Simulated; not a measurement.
An input:

```yaml
crystal:
  lattice:
    - [2.2856161346, 0.0, 0.0]
    - [-1.1428080673, 1.9794016358, 0.0]
    - [0.0, 0.0, 3.5871258647]
  atoms:
    - { symbol: Be, position: [0.3333333333, 0.6666666667, 0.25] }
    - { symbol: Be, position: [0.6666666667, 0.3333333333, 0.75] }
hamiltonian:
  xc: rpbe
  pseudopotentials:
    kind: paw
    paw:
      Be: "pseudopotentials/Be.paw"
basis:
  ecutwfc: 420
  fft_grid_basis: typed
kpoints:
  mp_grid: { grid: [26, 26, 14], shift: [0, 0, 0] }
magnetization:
  spin_polarized: false
scf:
  occupations: { method: fermi_dirac, width: 0.1 }
```

Output

```
Engine: dft, aarch64-unknown-linux-gnu
Pseudopotentials: kind: paw
Pseudopotential: Be, paw, valence charge 2, recommended cutoff 420 eV (normal) 
Functional definition: RPBE
  parameter kappa = 0.804
  parameter beta = 0.06672455060314922
  exchange = rpbe_x(kappa = kappa, mu = beta*pi^2/3)
  correlation = pbe_c(beta = beta)
Crystal: 2 atoms, lattice volume = 16.229 Å³
Basis set: ecut = 420 eV, 311 PW (Γ)
Bands: 6, of which v1, the nominal top of the filled ones, is band 2 counted from 1 (1 counted from 0)
Symmetry: 24 space group operations
Space group: P63/mmc (ITA 194), of the structure as read, at distance tolerance 2.5e-5 Å
k-points: 560 of 9464
Non-local potential: Be, projectors of the file, l = 0: 2, l = 1: 2, l = 2: 1
PAW form: soft (Blöchl's): semilocal exchange-correlation on the pseudo side does not see the compensation charge
PAW frozen core: Be, regenerated for the run's functional, and the local potential with it (the file was generated under x = pbe(κ = 0.804, μ = 0.2195149727645171), c = pbe(β = 0.06672455060314922))
PAW one-centre angular grid: Be, 110 points (default); XC on 64 Gauss nodes
Initial density: superposition of atomic densities (neutral atoms: chi_scale 0, normalization atom), corrected by the library's trained network
Initial wavefunctions: pseudopotential atomic-orbital guess
Functional: x = rpbe, c = pbe(β = 0.06672455060314922)
SCF iter   1: F=—  HF=-187.365310 eV  |F-HF|=—  |Δ(HF+E_count)|=         —  Δρ=2.10e-3  dr2=5.38e-4  ethr=1.77e-3  ⟨swp⟩=5.3  Hψ=28816  notcnv=0
SCF iter   2: F=—  HF=-187.365401 eV  |F-HF|=—  |Δ(HF+E_count)|=   9.06e-5  Δρ=1.31e-3  dr2=2.12e-4  ethr=1.34e-5  ⟨swp⟩=1.2  Hψ=8011  notcnv=0
SCF iter   3: F=—  HF=-187.365364 eV  |F-HF|=—  |Δ(HF+E_count)|=   3.67e-5  Δρ=3.24e-5  dr2=5.65e-8  ethr=5.31e-6  ⟨swp⟩=1.0  Hψ=3360  notcnv=0
SCF iter   4: F=—  HF=-187.365364 eV  |F-HF|=—  |Δ(HF+E_count)|=   9.03e-8  Δρ=5.85e-6  dr2=4.58e-9  ethr=1.41e-9  ⟨swp⟩=2.0  Hψ=4499  notcnv=0
iter 5 did not close the SCF: its close was put off for the readings that it lacked (scf_convergence_deferred on its scf_iter line)
SCF iter   5: F=-187.365364 eV  HF=-187.365364 eV  |F-HF|=1.03e-11  |Δ(HF+E_count)|=  6.03e-12  Δρ=4.88e-7  dr2=1.85e-11  ethr=1.14e-10  ⟨swp⟩=1.0  Hψ=3360  notcnv=0
SCF iter   6: F=-187.365364 eV  HF=-187.365364 eV  |F-HF|=5.68e-14  |Δ(HF+E_count)|=  1.46e-11  Δρ=2.71e-8  dr2=6.19e-14  ethr=1.00e-12  ⟨swp⟩=1.0  Hψ=8603  notcnv=0
SCF 1 converged in 6 iterations: F = -187.365364 eV  dr2 = 6.19e-14
SCF converged after 6 iterations
Free energy (F): -187.365364 eV
Harris-Foulkes:  -187.365364 eV  (|F-HF|=5.68e-14)
Internal energy: -187.362211 eV  (E = F + TS)
E sigma→0 (E₀):  -187.363788 eV
Entropy (-TS):   -0.003154 eV (-1.577 meV/atom)
Fermi energy:    8.065796 eV
--- Per-component energies (eV) ---
  E_band       = 11.960960
  E_kinetic    = 41.236014
  E_local      = 5.912556  (includes V_loc(G=0)·N_el)
  E_nonlocal   = 8.449432
  E_hartree    = 0.083894
  E_xc         = -39.404173
  E_vxc        = -41.268835  (∫ρ·V_xc dr)
  E_paw        = -120.861338  (= ΣΔE_a)
  E_vpaw       = -2.535994  (= ΣTr[D̂ρ^β])
  E_aug_tail   = -0.000001  (compensation charges beyond the density's cutoff)
  E_ewald      = -82.765663
  E_core_change = -0.012932  (= ΣΔE_core)
  E_smearing   = -0.003154  (= −TS)
  E_closure    = 0.000000  (closes the sum)
  Σ components = -187.365364   (vs F -187.365364, Δ=0.00e0)
```

A run of the calculation behind this (2 atoms in its input) took 1.5 s (wall time) on 4 threads (processor not recorded). The program was a development build.
